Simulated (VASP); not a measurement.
The system is TiSe.

```xyz
4
Lattice="6.2060 3.1030 3.1030 3.1030 6.2060 3.1030 3.1030 3.1030 6.2060" Properties=species:S:1:pos:R:3 pbc="T T T"
Ti    0.0000    0.0000    0.0000
Ti    6.2060    6.2060    6.2060
Se    1.5515    1.5515    1.5515
Se    7.7575    7.7575    7.7575
```

The cell comes from a database or a generator and needn't be the stable form of this composition.

Base run:

| Property | Result |
| --- | --- |
| Program | VASP 6.6.1 |
| Functional | PBE |
| Potentials or basis | VASP PAW PBE potentials, release 64 (Ti_sv, Se) |
| Cutoff | 520 eV |
| k mesh | 5 × 5 × 5 |
| Occupations | gaussian, width 0.05 eV |
| Spin | collinear spin, antiferromagnetic start |
| Starting moments | [1.0, -1.0, 0.0, 0.0] μB |
| Hubbard terms | Ti d U = 3 eV |

Its results: band gap on the k mesh 1.12 eV; pressure -0.9 GPa; net moment 0.00 μB per cell; site moments Ti +1.65, -1.65; Se +0.02, -0.02 μB.

**Question.** The run is repeated on the same cell with these changes: hubbard terms from Ti d U = 3 eV to Ti d U = 8 eV; further incar settings from ALGO = Normal; EDIFF = 1e-06; NBANDS = 30 to ALGO = Fast; EDIFF = 1e-06. What comes out?

**Answer.** Band gap on the k mesh 2.50 eV; pressure 3.1 GPa; net moment 0.00 μB per cell; site moments Ti +1.76, -1.76; Se +0.01, -0.01 μB.

Caveats: an odd mesh through Γ misses points on the zone boundary, where band edges often lie.

Cost: of two timed runs behind this (PBE+U single point; inputs of 4 atoms), the shorter took 12 min of wall time and the longer 29 min, on one MPI rank of AMD EPYC 7R13 (Zen 3). Launch command: `mpirun -np 1 vasp_std > vasp.out`. The hosts were shared with other jobs, which can slow a run.
